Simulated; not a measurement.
# K2TeCl6: settings compared

Input:

```yaml
crystal:
  lattice:
    - [0.0, 5.125879, 5.125879]
    - [5.125879, 0.0, 5.125879]
    - [5.125879, 5.125879, 0.0]
  atoms:
    - { symbol: K, position: [0.25, 0.25, 0.25] }
    - { symbol: K, position: [0.75, 0.75, 0.75] }
    - { symbol: Te, position: [0.0, 0.0, 0.0] }
    - { symbol: Cl, position: [0.76, 0.24, 0.24] }
    - { symbol: Cl, position: [0.24, 0.76, 0.24] }
    - { symbol: Cl, position: [0.24, 0.76, 0.76] }
    - { symbol: Cl, position: [0.76, 0.24, 0.76] }
    - { symbol: Cl, position: [0.24, 0.24, 0.76] }
    - { symbol: Cl, position: [0.76, 0.76, 0.24] }
  symmetry: { tolerance: 0.0003 }
kpoints:
  mp_grid: { grid: [3, 3, 3], shift: [0, 0, 0] }
magnetization:
  spin_polarized: false
scf:
  occupations: { method: fermi_dirac }
hamiltonian:
  pseudopotentials: { kind: paw }
  xc: pbe
basis:
  ecutwfc: 420
output:
  forces: true
  stress: true
  eigenvalues: true
```

Run with:

```bash
dft run input.yaml --threads 1 --pin off --max-ram 2560MiB --backend cpu --events-out ev --progress --plain --runs-dir out
```

Origin of the cell: a known structure type with other elements, at an estimated volume, so it need not be a known compound.

The smearing width isn't typed, so it takes its default of 0.1 eV.

Output of this run (shortened):

```
Pseudopotentials: kind: paw
Pseudopotential: K, paw, valence charge 9, recommended cutoff 420 eV (normal), K.paw
Pseudopotential: Te, paw, valence charge 16, recommended cutoff 420 eV (normal), Te.paw
Pseudopotential: Cl, paw, valence charge 7, recommended cutoff 420 eV (normal), Cl.paw
Functional definition: PBE
  exchange = pbe_x(kappa = kappa, mu = beta*pi^2/3)
  correlation = pbe_c(beta = beta)
Crystal: 9 atoms, lattice volume = 269.361 Å³
Basis set: ecut = 420 eV, 5209 PW (Γ), exchange–correlation on 100×100×100 points (8 copies of the dense FFT grid, shifted against one another)
Bands: 47, of which v1, the nominal top of the filled ones, is band 38 counted from 1 (37 counted from 0)
Symmetry: 48 space group operations
Space group: Fm-3m (ITA 225), of the structure as read, at distance tolerance 1.9e-3 Å
[… 7 lines left out …]
Initial density: superposition of atomic densities (neutral atoms: chi_scale 0, normalization atom), corrected by the library's trained network
Functional: x = pbe(κ = 0.804, μ = 0.219515), c = pbe(β = 0.066725)
SCF iter   1: F=—  HF=-16543.421892 eV  Δρ=5.51e-4  dr2=1.29e-3
SCF iter   2: F=—  HF=-16543.421381 eV  Δρ=2.93e-4  dr2=1.99e-4
SCF iter   3: F=—  HF=-16543.421410 eV  Δρ=1.38e-4  dr2=3.77e-5
SCF iter   4: F=—  HF=-16543.421306 eV  Δρ=6.60e-5  dr2=1.17e-5
SCF iter   5: F=—  HF=-16543.421319 eV  Δρ=1.64e-5  dr2=2.02e-6
SCF iter   6: F=—  HF=-16543.421319 eV  Δρ=5.80e-6  dr2=2.63e-7
SCF iter   7: F=-16543.421319 eV  HF=-16543.421319 eV  Δρ=6.48e-7  dr2=2.34e-9
SCF 1 converged in 7 iterations: F = -16543.421319 eV  dr2 = 2.34e-9
SCF converged after 7 iterations
Free energy (F): -16543.421319 eV
Harris-Foulkes:  -16543.421319 eV  (|F-HF|=1.81e-9)
Internal energy: -16543.421318 eV  (E = F + TS)
E sigma→0 (E₀):  -16543.421319 eV
Entropy (-TS):   -0.000001 eV (-0.000 meV/atom)
Fermi energy:    4.379862 eV
--- Per-component energies (eV) ---
  E_band       = -721.148659
  E_kinetic    = 1659.246799
  E_local      = -5005.117116  (includes V_loc(G=0)·N_el)
  E_nonlocal   = -114.773607
  E_hartree    = 2161.571972
  E_xc         = -1040.102663
  E_vxc        = -1169.188044  (∫ρ·V_xc dr)
  E_paw        = -10179.134004  (= ΣΔE_a)
  E_vpaw       = -414.462168  (= ΣTr[D̂ρ^β])
  E_aug_tail   = 0.000342  (compensation charges beyond the density's cutoff)
  E_ewald      = -4025.113041
  E_smearing   = -0.000001  (= −TS)
  Σ components = -16543.421319   (vs F -16543.421319, Δ=0.00e0)
--- Forces (eV/Å), atoms counted from 1 ---
  atom   1  K     -0.000000     0.000000     0.000000
  atom   2  K     -0.000000    -0.000000    -0.000000
  atom   3  Te    -0.000000     0.000000    -0.000000
  atom   4  Cl     1.206472     0.000000    -0.000000
  atom   5  Cl    -0.000000     1.206472     0.000000
  atom   6  Cl    -1.206472     0.000000    -0.000000
  atom   7  Cl    -0.000000    -1.206472     0.000000
  atom   8  Cl     0.000000    -0.000000     1.206472
  atom   9  Cl     0.000000    -0.000000    -1.206472
  max |Σ_I F_I| component: 1.33e-15 eV/Å
--- Stress (GPa, compression-positive) ---
        3.531339       0.000000       0.000000
       -0.000000       3.531339       0.000000
        0.000000      -0.000000       3.531339
  P = ⅓ Tr σ = 3.5313 GPa (35.313 kbar)
```

The same input was run again with these changes:

1. `basis.ecutwfc` 420 → "800 eV"; `scf.algorithm` default → density_mixing; `basis.ecutrho_ratio` default → 6
2. `scf.initial_density.chi_scale` default → 0.3
3. `basis.xc_grid` default → 4; `hamiltonian.dispersion` default → d3bj
4. `scf.occupations` { method: fermi_dirac } → default; `scf.max_iter` default → 100

```tsv
run	end	SCF iterations	P (GPa)	max force component (eV/Å)	gap on mesh (eV)	moment (μB)	ΔE(σ→0) (meV/atom)
base	converged	7	3.53	1.206	2.88	–	0
1	converged	6	3.53	1.206	2.88	–	-0.35
2	converged	12	3.53	1.206	2.88	–	0.00
3	converged	7	2.45	1.210	2.88	–	–
4	input refused	0	–	–	–	–	–
```

Energies are compared only where functional, datasets, charge and starting cell are the same.

Caveats of the base run: no spin-orbit coupling, though heavy elements are present.

The base run took 3.6 s on 1 thread of Arm Neoverse V2, with other jobs on the host, peak memory 0.46 GiB, from the program's own first density.
